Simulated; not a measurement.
Level of theory: DFT PBE, scalar-relativistic, plane waves, PAW. Several structures of InGaP2 were relaxed, and the powder pattern of one of them was computed from 10° to 70° in 2θ (λ = 1.5406 Å; lines under 1 % are left out).

Cu Kα1 powder pattern (kinematic, no thermal factors).
```json
{"2θ (°)": "21.95", "relative intensity": "100"}
{"2θ (°)": "22.39", "relative intensity": "73"}
{"2θ (°)": "24.49", "relative intensity": "41"}
{"2θ (°)": "31.29", "relative intensity": "60"}
{"2θ (°)": "33.42", "relative intensity": "4"}
{"2θ (°)": "37.44", "relative intensity": "10"}
{"2θ (°)": "38.23", "relative intensity": "34"}
{"2θ (°)": "38.55", "relative intensity": "49"}
{"2θ (°)": "38.81", "relative intensity": "35"}
{"2θ (°)": "39.04", "relative intensity": "60"}
{"2θ (°)": "44.76", "relative intensity": "23"}
{"2θ (°)": "45.70", "relative intensity": "6"}
{"2θ (°)": "50.20", "relative intensity": "31"}
{"2θ (°)": "50.85", "relative intensity": "54"}
{"2θ (°)": "51.74", "relative intensity": "5"}
{"2θ (°)": "54.58", "relative intensity": "6"}
{"2θ (°)": "55.62", "relative intensity": "24"}
{"2θ (°)": "56.43", "relative intensity": "6"}
{"2θ (°)": "59.79", "relative intensity": "2"}
{"2θ (°)": "60.09", "relative intensity": "6"}
{"2θ (°)": "60.50", "relative intensity": "1"}
{"2θ (°)": "61.06", "relative intensity": "5"}
{"2θ (°)": "61.24", "relative intensity": "3"}
{"2θ (°)": "61.63", "relative intensity": "12"}
{"2θ (°)": "65.27", "relative intensity": "7"}
{"2θ (°)": "69.32", "relative intensity": "8"}
{"2θ (°)": "69.65", "relative intensity": "10"}
{"2θ (°)": "69.77", "relative intensity": "8"}
{"2θ (°)": "69.94", "relative intensity": "6"}
```

Question: Which structure gives it?
A. Space group P6/mmm (No. 191), hexagonal, a = 2.853 Å, c = 10.655 Å. In has 2 P at 2.79 Å and 6 In at 2.85 Å; around Ga lie 2 P at 2.54 Å and 6 Ga at 2.85 Å; P has 1 Ga at 2.54 Å, 1 In at 2.79 Å and 6 P at 2.85 Å.
B. Space group Immm (No. 71), orthorhombic, a = 4.704 Å, b = 5.713 Å, c = 7.935 Å. In has 2 Ga at 2.86 Å and 2 P at 2.90 Å; around Ga lie 4 P at 2.58 Å and 2 In at 2.86 Å; P is surrounded by 1 P at 2.14 Å, 2 Ga at 2.58 Å and 1 In at 2.90 Å.
C. Space group P-4m2 (No. 115), tetragonal, a = 4.042 Å, c = 5.766 Å. In is surrounded by 4 P at 2.55 Å; around Ga lie 4 P at 2.41 Å; P has 2 Ga at 2.41 Å and 2 In at 2.55 Å.
D. Space group P3m1 (No. 156), trigonal, a = 4.041 Å, c = 6.681 Å. In is surrounded by 4 P at 2.52–2.58 Å; around Ga lie 4 P at 2.39–2.45 Å; P on its first site has 1 Ga at 2.39 Å and 3 In at 2.52 Å; 1 more site not described.

Answer: B. Its strongest line, at 2θ = 21.95°, has d = λ/(2 sin θ) = 4.047 Å and is the (1 0 1) reflection of the conventional Immm cell with a = 4.704 Å, b = 5.713 Å, c = 7.935 Å. The others have their strongest lines at 36.3° (A); 26.9° (C); 28.8° (D).

The cells needn't be stable.
